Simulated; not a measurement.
Trial structure of Sc2Ga3N5, not yet relaxed:

```
CELL_PARAMETERS angstrom
-1.72022 1.72022 12.16380
1.72022 -1.72022 12.16380
1.72022 1.72022 -12.16380
ATOMIC_POSITIONS crystal
Sc 0.60000 0.60000 0.00000
Sc 0.40000 0.40000 0.00000
Ga 0.20000 0.20000 0.00000
Ga 0.80000 0.80000 0.00000
Ga 0.00000 0.00000 0.00000
N 0.70000 0.70000 0.00000
N 0.30000 0.30000 0.00000
N 0.90000 0.90000 0.00000
N 0.50000 0.50000 0.00000
N 0.10000 0.10000 0.00000
```

Level of theory: DFT PBE, scalar-relativistic, plane waves, PAW. Cutoff 420 eV; k points 8×8×8 on the computed 10-atom cell (Γ-centred); Gaussian smearing, width 0.10 eV; no spin polarisation.

The zero of energy is the elements' standard structures at the same level (N₂ as a molecule); no fitted shifts are applied.

Q: How far from equilibrium is it?

A: The pressure is -29.5 GPa (the mean over three directions, positive in compression), the largest force is 0.38 eV/Å, and the energy is −0.20 eV/atom against the elements. The shortest distance is 2.43 Å.

Q: How much does it gain on relaxing, and where does it end?

A: Relaxing gains about 0.49 eV/atom in 12 ionic steps and ends at −0.688 eV/atom on the finer mesh. The symmetry stays I4/mmm (No. 139). The volume per atom shrinks by 26.6 %, from 14.4 to 10.6 Å³. The shortest distance goes from 2.43 Å (Ga–N and Sc–N) to 2.03 Å (Ga–N). Conventional cell: a = 3.124 Å, c = 21.656 Å. Sc is surrounded by 6 N at 2.21 Å, 8 Ga at 3.10–3.12 Å and 4 Sc at 3.12 Å; Ga on a site of symmetry 4mm is surrounded by 1 N at 2.03 Å, 5 N at 2.19–2.21 Å, 8 Ga at 3.03–3.12 Å and 4 Sc at 3.10 Å; around N on a site of symmetry 4mm lie 1 Ga at 2.03 Å, 4 Ga at 2.21 Å and 1 Sc at 2.21 Å; 3 more sites not described.

The last run used a 16×16×16 mesh for its 10-atom cell and Gaussian smearing of 0.02 eV. The relaxation can't lower the symmetry of the start. Symmetry constrained the relaxation, so the result can be a saddle point.

Wall time of the runs with 10 atoms in the input, where recorded: PBE single point (2 runs), 3.5 to 14 s each; PBE cell relaxation (2 runs), 25 to 79 s each. They ran on 4 threads of Intel Xeon 6975P-C (Granite Rapids). Launch command: `dft run input.yaml --threads 4 --pin off --max-ram 8192MiB --backend cpu --events-out ev --progress --plain --runs-dir out`. The times give a sense of scale, and aren't a controlled comparison. The hosts were shared with other jobs. The program was a development build.
